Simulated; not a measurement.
An ordered 4-atom cell of B₂AsN on the zincblende lattice (P-4m2), relaxed with r2SCAN in a plane-wave code. The symmetry is P-4m2 (No. 115, tetragonal); a = 2.989 Å, c = 4.274 Å in the conventional setting, 9.54 Å³ an atom. N has 4 B at 1.72 Å; B has 2 N at 1.72 Å and 2 As at 1.97 Å; As has 4 B at 1.97 Å.

The axes x, y and z are those of this cell:
```
CELL_PARAMETERS angstrom
2.98865 0.00000 0.00000
0.00000 2.98865 0.00000
0.00000 0.00000 4.27447
ATOMIC_POSITIONS crystal
N 0.00000 0.00000 0.00000
B 0.00000 0.50000 0.80135
As 0.50000 0.50000 0.50000
B 0.50000 0.00000 0.19865
```

Unstrained: HSE06 gives a direct gap of 0.762 eV at Γ. Meshes: HSE06 6×6×4. Strains are changes of length per length, and xy shears are angles. After each strain the atoms were relaxed again with r2SCAN within the symmetry that the strain leaves, so tilts or polar shifts that break it weren't tested; points keep the names that they have in the unstrained zone. These are computed values for a spin-unpolarised cell that may be hypothetical; none is a measurement.

**Question.** Apply xy shear, engineering strain (angle) -2.72 %. How far does the gap move, against the unstrained cell?

**Answer.** HSE06: the gap goes from 0.762 to 0.627 eV (-0.135 eV).

**Question.** Apply uniaxial -0.95 % along x, other directions held. How far does the gap move, against the unstrained cell?

**Answer.** HSE06: the gap goes from 0.762 to 0.686 eV (-0.076 eV).

The runs are scalar-relativistic, without spin-orbit coupling.

The meshes of the hybrids are coarse, so their gaps aren't converged to the digits shown.

Cost: 6 timed runs behind this (inputs of 4 atoms) took 2.8 to 75 s of wall time each (median 26 s), on 2 to 4 threads of Arm Neoverse N1 (where recorded). Of these: r2SCAN relaxation, 12 s on 2 threads; HSE06 single point (3 runs), 39 to 75 s each on 2 to 4 threads. Each time covers all that its run computed. Some hosts were shared, so the times are rough. The program was a development build.
